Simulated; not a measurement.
**AgS, relaxation**

Run with:

```bash
dft run input.yaml --threads 2 --pin off --max-ram 2560MiB --backend cpu --events-out ev --progress --plain --runs-dir out
```

Input:

```yaml
crystal:
  lattice:
    - [4.23085647, 0.01439219, 0.00545169]
    - [-2.10296478, 3.66153087, 0.03808148]
    - [0.00879483, 0.07601027, 6.80558497]
  atoms:
    - { symbol: Ag, position: [0.301362, 0.640486, 0.008043] }
    - { symbol: Ag, position: [0.680259, 0.348286, 0.509061] }
    - { symbol: S, position: [0.302909, 0.642062, 0.378795] }
    - { symbol: S, position: [0.654817, 0.347203, 0.896689] }
kpoints:
  mp_grid: { grid: [5, 5, 3], shift: [0.5, 0.5, 0.5] }
magnetization:
  noncollinear: true
  spin_orbit: true
scf:
  occupations: { method: gaussian, width: 0.1832 }
  lower_state_search: "off"
hamiltonian:
  pseudopotentials: { kind: paw_fr }
  xc: lda
basis:
  ecutwfc: 420
  fft_grid_basis: typed
relax:
  max_steps: 60
  f_tol: 0.03
output:
  forces: true
  stress: true
  eigenvalues: true
  bader: true
  populations: true
  elf: true
  write_potential: true
  volumetric_format: npy
  dos:
    e_range: [-12, 8]
    de: 0.05
    projected: { site_lists: { Ag: [Ag], S: [S] } }
    method: { smearing: { sigma: 0.1, scheme: gaussian } }
  write_density: true
checkpoint:
  read: saved_state
```

Origin of the cell: a known structure type with other elements, at an estimated volume, so it need not be a known compound.

The saved state is a converged single point of the same cell.

Steps:

| step | ΔF (meV/atom) | max force component (eV/Å) | SCF iterations | step was |
| --- | --- | --- | --- | --- |
| 1 | 0.0 | 0.358 | 8 | accepted |
| 2 | -7.4 | 0.173 | 6 | accepted |
| 3 | -13.4 | 0.021 | 7 | accepted |
| 4 | -13.4 | 0.021 | 3 | accepted |

Step 1, with forces in eV/Å:

```xyz
4
Lattice="4.231 0.014 0.005 -2.103 3.662 0.038 0.009 0.076 6.806" Properties=species:S:1:pos:R:3:forces:R:3 pbc="T T T" step=1
Ag   -0.072    2.350    0.081   -0.020    0.147    0.146
Ag    2.150    1.324    3.481   -0.243   -0.107    0.124
S    -0.065    2.384    2.604    0.207    0.149    0.087
S     2.048    1.349    6.119    0.057   -0.189   -0.358
```

Step 2, with forces in eV/Å:

```xyz
4
Lattice="4.231 0.014 0.005 -2.103 3.662 0.038 0.009 0.076 6.806" Properties=species:S:1:pos:R:3:forces:R:3 pbc="T T T" step=2
Ag   -0.054    2.339    0.102   -0.009    0.115    0.071
Ag    2.118    1.332    3.480   -0.173   -0.110    0.132
S    -0.071    2.419    2.635    0.162    0.111   -0.034
S     2.069    1.317    6.069    0.019   -0.116   -0.169
```

Step 3, with forces in eV/Å:

```xyz
4
Lattice="4.231 0.014 0.005 -2.103 3.662 0.038 0.009 0.076 6.806" Properties=species:S:1:pos:R:3:forces:R:3 pbc="T T T" step=3
Ag   -0.040    2.417    0.109    0.007    0.000    0.021
Ag    2.069    1.259    3.504   -0.009   -0.010    0.016
S    -0.047    2.456    2.640    0.003    0.009   -0.017
S     2.080    1.275    6.033   -0.001    0.001   -0.020
```

Step 4, with forces in eV/Å:

```xyz
4
Lattice="4.231 0.014 0.005 -2.103 3.662 0.038 0.009 0.076 6.806" Properties=species:S:1:pos:R:3:forces:R:3 pbc="T T T" step=4
Ag   -0.040    2.417    0.109    0.007    0.000    0.021
Ag    2.069    1.259    3.504   -0.009   -0.010    0.015
S    -0.047    2.456    2.640    0.003    0.009   -0.017
S     2.080    1.275    6.033   -0.001    0.001   -0.019
```

```yaml
Free_energy_lowered_by: 13.4 meV/atom
Final_pressure: -10.42 GPa
Relaxation_steps_listed: 4
```

Caveats: the SCF threshold is looser than advised for a stress; the k mesh is coarse if the cell is a metal; wide smearing.

It ran for 41 s on 2 threads of AMD EPYC 9R45 96-Core Processor (Zen 5), on a shared host, peak memory 0.9 GiB, from a saved density.
